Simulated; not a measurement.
The numbers come from plane-wave PAW DFT: r2SCAN, no spin polarisation, 500 eV, 3×5×3 (shifted by 0.5, 0, 0 steps) k points, fermi-dirac occupations (width 0.1 eV). Nothing was relaxed.

Computed maps in the lattice plane spanned by a (left to right, 6.59 Å, 20 points from zero) and c (bottom to top, 7.66 Å, 23 points from zero), 89° apart, at height 0.236 along b. The fields are smooth PAW ones with compensation charges, not the true ones near nuclei.

Valence density. Digits on a logarithmic scale: 0 up to 0.03 e/Å³, each further digit a factor of 1.6, 9 from 1.3 e/Å³ up:
```
68999754445655555445
56676544579986444444
45555445799998544334
66544445899999644445
99754445899999644468
99974434699997544589
99985434468875444699
99985433445555444599
99964433344555544579
77655444445677655456
55556655456999975444
45667766568999996544
45677677669999997543
45676257768999997543
45676367767999986433
44677777655788876543
45567776544567776544
55666665444567777655
67998654334567757765
79999864334567515776
89999975434567756766
99999975434567777666
79999965434456666555
```

ELF. Ten even steps from '0' (0.00) to '9' (0.86):
```
34554333111212443222
34433331158861122112
12333321498896112111
22112211793188223101
88511211695388223126
88941121389995133279
12971121125641132288
45971121101111231179
99831221112333332038
55212322123343333113
11257653223466533311
35899876423677753432
47996247634777763433
47990007733778753332
36880008843566633321
24786469843333334421
23468888632334677642
33334565322368888864
33443233212588202884
35776433223798000884
47777533334799301873
47777534334699866753
36777534211257876532
```

**Question.** The cell is ZrPPt. Which atoms lie within 0.2 Å of this plane, and where (fractions of a and c)?

**Answer.** Pt at (0.13, 0.06), Pt at (0.64, 0.43), Zr at (0.02, 0.69), Zr at (0.53, 0.81), P at (0.25, 0.37), P at (0.75, 0.13). The whole cell:
```
Pt Zr P
1.0
     6.59336    0.02813    0.07785
     0.01680    3.95411   -0.01016
     0.08962   -0.01958    7.66339
Pt Zr P
4 4 4
Direct
  0.13494 0.23629 0.06030
  0.36520 0.74765 0.56597
  0.63614 0.24254 0.42879
  0.86691 0.74872 0.93743
  0.01873 0.25616 0.68527
  0.47017 0.74631 0.18928
  0.53450 0.24757 0.81058
  0.97568 0.74785 0.32242
  0.25106 0.25724 0.37366
  0.23542 0.73459 0.87963
  0.74961 0.24965 0.12864
  0.74703 0.75194 0.61921
```

Origin: a known structure type with other elements, at an estimated volume, so it need not be a known compound. Caveats: many states at the Fermi level without spin polarisation, so a magnetic state may lie lower; the k mesh is coarse if the cell is a metal.

Run time: the run behind this (12 atoms in its input) took 3.2 min on one thread (processor not recorded). The program was a development build.
